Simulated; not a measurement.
input.yaml

```yaml
crystal:
  lattice:
    - [0.0, 1.9705765473, 1.9705765473]
    - [1.9705765473, 0.0, 1.9705765473]
    - [1.9705765473, 1.9705765473, 0.0]
  atoms:
    - { symbol: Pt, position: [0.0, 0.0, 0.0] }
hamiltonian:
  xc: r2scan
  pseudopotentials:
    kind: paw
    paw:
      Pt: "pseudopotentials/Pt.paw"
basis:
  ecutwfc: 500
  fft_grid_basis: typed
kpoints:
  mp_grid: { grid: [8, 8, 8], shift: [0, 0, 0] }
magnetization:
  spin_polarized: false
scf:
  occupations: { method: fermi_dirac, width: 0.1 }
  lower_state_search: "off"
output:
  stress: true
  write_density: true
  write_potential: true
  elf: true
  volumetric_format: npy
```

and its output:

```
Engine: dft, aarch64-unknown-linux-gnu
Pseudopotentials: kind: paw
Pseudopotential: Pt, paw, valence charge 18, recommended cutoff 500 eV (meta_gga) 
Functional definition: r2SCAN
  parameter k0 = 0.174
  parameter k1 = 0.065
  parameter a1 = 4.9479
  exchange = r2scan_x(k0 = k0, k1 = k1, a1 = a1)
  correlation = r2scan_c
Crystal: 1 atoms, lattice volume = 15.304 Å³
Basis set: ecut = 500 eV, 387 PW (Γ), exchange–correlation on 96×96×96 points (64 copies of the dense FFT grid, shifted against one another)
Bands: 13, of which v1, the nominal top of the filled ones, is band 9 counted from 1 (8 counted from 0)
Symmetry: 48 space group operations
Space group: Fm-3m (ITA 225), of the structure as read, at distance tolerance 2.5e-5 Å
k-points: 29 of 512
Non-local potential: Pt, projectors of the file, l = 0: 3, l = 1: 2, l = 2: 2, l = 3: 1
PAW form: soft (Blöchl's): semilocal exchange-correlation on the pseudo side does not see the compensation charge
PAW frozen core: Pt, regenerated for the run's functional (the file was generated under x = pbe(κ = 0.804, μ = 0.2195149727645171), c = pbe(β = 0.06672455060314922))
PAW one-centre angular grid: Pt, 590 points (default); XC on 160 Gauss nodes
Initial density: superposition of atomic densities (neutral atoms: chi_scale 0, normalization atom), corrected by the library's trained network
Initial wavefunctions: pseudopotential atomic-orbital guess
Functional: x = r2scan, c = r2scan; τ floored in thin density (d = 2e-4 eV/Å³)
SCF iter   1: F=-12536.788262 eV  HF=-12536.787958 eV  |F-HF|=3.04e-4  |Δ(HF+E_count)|=         —  Δρ=1.11e-2  dr2=1.36e-2  dr2_τ=1.07e-2  ethr=1.77e-3  ⟨swp⟩=5.0  Hψ=2171  notcnv=0
SCF iter   2: F=-12536.794355 eV  HF=-12536.794531 eV  |F-HF|=1.76e-4  |Δ(HF+E_count)|=   6.57e-3  Δρ=5.23e-3  dr2=2.47e-3  dr2_τ=4.47e-4  ethr=7.58e-5  ⟨swp⟩=2.7  Hψ=909  notcnv=0
SCF iter   3: F=-12536.795082 eV  HF=-12536.795053 eV  |F-HF|=2.88e-5  |Δ(HF+E_count)|=   5.22e-4  Δρ=1.02e-3  dr2=8.75e-5  dr2_τ=5.71e-6  ethr=1.37e-5  ⟨swp⟩=2.0  Hψ=616  notcnv=0
SCF iter   4: F=-12536.795105 eV  HF=-12536.795107 eV  |F-HF|=1.88e-6  |Δ(HF+E_count)|=   5.36e-5  Δρ=1.75e-4  dr2=3.74e-6  dr2_τ=4.08e-7  ethr=4.86e-7  ⟨swp⟩=2.0  Hψ=525  notcnv=0
SCF iter   5: F=-12536.795106 eV  HF=-12536.795106 eV  |F-HF|=7.43e-8  |Δ(HF+E_count)|=   3.56e-7  Δρ=3.87e-5  dr2=1.05e-7  dr2_τ=1.25e-8  ethr=2.08e-8  ⟨swp⟩=2.9  Hψ=658  notcnv=0
SCF iter   6: F=-12536.795106 eV  HF=-12536.795106 eV  |F-HF|=5.52e-9  |Δ(HF+E_count)|=   9.83e-8  Δρ=1.82e-5  dr2=2.72e-8  dr2_τ=1.98e-9  ethr=5.56e-10  ⟨swp⟩=7.6  Hψ=2158  notcnv=0
SCF 1 converged in 6 iterations: F = -12536.795106 eV  dr2 = 2.72e-8
SCF converged after 6 iterations
Free energy (F): -12536.795106 eV
Harris-Foulkes:  -12536.795106 eV  (|F-HF|=5.52e-9)
Internal energy: -12536.737495 eV  (E = F + TS)
E sigma→0 (E₀):  -12536.766301 eV
Entropy (-TS):   -0.057611 eV (-57.611 meV/atom)
Fermi energy:    22.594349 eV
--- Per-component energies (eV) ---
  E_band       = -154.542446
  E_kinetic    = 637.597662
  E_local      = -1484.118046  (includes V_loc(G=0)·N_el)
  E_nonlocal   = 201.871556
  E_hartree    = 551.844744
  E_xc         = -250.166376
  E_vxc        = -337.613816  (∫ρ·V_xc dr)
  E_paw        = -9479.786018  (= ΣΔE_a)
  E_vpaw       = -297.545406  (= ΣTr[D̂ρ^β])
  E_aug_tail   = 0.000152  (compensation charges beyond the density's cutoff)
  E_vtau       = 21.570074  (kinetic-family band-sum trace: ∫τ·v_τ [+ j·A + Jᵃ·Aᵃ] dr)
  E_ewald      = -2713.749674
  E_core_change = -0.231494  (= ΣΔE_core)
  E_smearing   = -0.057611  (= −TS)
  E_closure    = 0.000000  (closes the sum)
  Σ components = -12536.795106   (vs F -12536.795106, Δ=0.00e0)
--- Stress (GPa, compression-positive) ---
       -0.254565       0.000000       0.000000
        0.000000      -0.254565       0.000000
       -0.000000      -0.000000      -0.254565
  P = ⅓ Tr σ = -0.2546 GPa (-2.546 kbar)
--- Band table (eV; the first three rows and the last of 29) ---
  k-point 0: bands = ["-77.8766", "-31.2538", "-31.2538", "-31.2538", "12.3614", "18.8212", "18.8212", "18.8212", "20.9319", "20.9319", "38.0658", "43.1410", "43.1410"]
  k-point 1: bands = ["-77.8714", "-31.3260", "-31.2642", "-31.2642", "12.9910", "18.5806", "19.0435", "19.0435", "20.8353", "20.8353", "38.9481", "40.6778", "44.0726"]
  k-point 2: bands = ["-77.8590", "-31.4980", "-31.2892", "-31.2892", "14.4524", "18.5074", "19.1842", "19.1842", "21.1417", "21.1417", "36.6420", "39.7978", "46.1161"]
  k-point 28: bands = ["-77.8297", "-31.5747", "-31.5747", "-31.4395", "16.9602", "18.0604", "18.0604", "20.5935", "23.1583", "30.1203", "31.3057", "31.3057", "35.2328"]
```

Command:

```sh
dft run input.yaml --threads 2 --pin off --max-ram 5120MiB --backend cpu --events-out ev --progress --plain --runs-dir out
```

On 2 threads of Arm Neoverse V2 (shared host) this took about 0.88 s of wall time and 1.5 s of CPU time, with 0.32 GiB at the peak.
